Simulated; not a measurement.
A free-standing chair-type functionalised monolayer of SiSnHCl was relaxed with 5 functionals in a plane-wave code, cell and atoms free, the symmetry of the start kept (meshes: PBE 6×6×1, r2SCAN 6×6×1, PBEsol 6×6×1, LDA 6×6×1, HSE06 6×6×1). No spin polarisation. The prototype was imposed, so other structures may be more stable.

The LDA result:
```cif
data_structure
_symmetry_space_group_name_H-M 'P 1'
_symmetry_Int_Tables_number 1
_cell_length_a 4.2628
_cell_length_b 4.2628
_cell_length_c 32.8531
_cell_angle_alpha 90.000
_cell_angle_beta 90.000
_cell_angle_gamma 120.000
_cell_volume 517.00
loop_
_atom_site_label
_atom_site_type_symbol
_atom_site_fract_x
_atom_site_fract_y
_atom_site_fract_z
_atom_site_occupancy
Si1 Si 0.33333 0.66667 0.31459 1
Sn1 Sn 0.66667 0.33333 0.29264 1
H1 H 0.33333 0.66667 0.36046 1
Cl1 Cl 0.66667 0.33333 0.22218 1
```
Periodic in the plane only; c spans the vacuum.

The sheet's in-plane cell has a = 4.263 Å, b = 4.263 Å (γ = 120.0°), and its outermost atoms lie 4.54 Å apart along the normal. Si is surrounded by 1 H at 1.51 Å and 3 Sn at 2.56 Å; Sn is surrounded by 1 Cl at 2.31 Å and 3 Si at 2.56 Å; H is surrounded by 1 Si at 1.51 Å; Cl is surrounded by 1 Sn at 2.31 Å.

**Question.** How does the cell change with PBEsol?

**Answer.** a = 4.310 Å; the area differs by +2.2 % from LDA's. Si is surrounded by 1 H at 1.51 Å and 3 Sn at 2.59 Å; Sn is surrounded by 1 Cl at 2.33 Å and 3 Si at 2.59 Å; H is surrounded by 1 Si at 1.51 Å (further sites aren't listed).

**Question.** What lattice does PBE give?

**Answer.** a = 4.365 Å; the area differs by +4.8 % from LDA's. Si is surrounded by 1 H at 1.51 Å and 3 Sn at 2.62 Å; Sn is surrounded by 1 Cl at 2.35 Å and 3 Si at 2.62 Å; H is surrounded by 1 Si at 1.51 Å (further sites aren't listed).

**Question.** Held at the r2SCAN cell, what mean stress do LDA and PBE find, and does its sign point to their own minimum?

**Answer.** Yes. LDA -0.83 N/m, and its relaxed area is -2.6 % from r2SCAN's; PBE +0.67 N/m, and its relaxed area is +2.1 % from r2SCAN's. Compression counts positive, so a positive stress asks for a larger cell.

Wall times with 4 atoms in the input: LDA single point, 8.8 s; PBE band structure, 12 s; LDA relaxation, 14 s; PBE relaxation, 16 s; PBEsol relaxation, 17 s; r2SCAN relaxation, 42 s; HSE06 relaxation, 6 min. They ran on 4 threads of Arm Neoverse V1. Launch command: `dft run input.yaml --threads 4 --pin off --max-ram 5529MiB --backend cpu --events-out ev --progress --plain --runs-dir out`. The times give a sense of scale, and aren't a controlled comparison. The hosts were shared with other jobs. The program was a development build.
